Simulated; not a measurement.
Free-standing sheet of PbSeS (a trial structure of the 1H type), relaxed with PBE+D3(BJ):

```
Pb S Se
1.0
     3.77934    0.00000    0.00000
    -1.88967    3.27301    0.00000
     0.00000    0.00000   32.00000
Pb S Se
1 1 1
Direct
  0.00000 0.00000 0.50284
  0.33333 0.66667 0.55390
  0.33333 0.66667 0.44326
```

These are results of DFT PBE+D3(BJ), scalar-relativistic, plane waves, PAW, not measurements. Cutoff 420 eV; k points 15×15×1 on the computed 3-atom cell (Γ-centred); Gaussian smearing, width 0.10 eV; no spin polarisation. No periodic images along c.

| Quantity | Value |
| --- | --- |
| Band gap on the sampled k points | none (metal) |
| Work function | 6.27 eV (top face), 5.94 eV (bottom face) |

Problem. What does r2SCAN give at the same atoms (15×15×1 mesh, 500 eV)?

Solution. Band gap on the sampled k points none (metal or semimetal); work function 6.45 eV (top face), 6.16 eV (bottom face).

Spin-orbit coupling is left out, which matters for the bands of heavy elements.

Wall time of the runs with 3 atoms in the input: r2SCAN single point, 38 s; PBE+D3(BJ) single point, 68 s. They ran on one thread (processor not recorded). This isn't a like-for-like benchmark. The program was a development build.
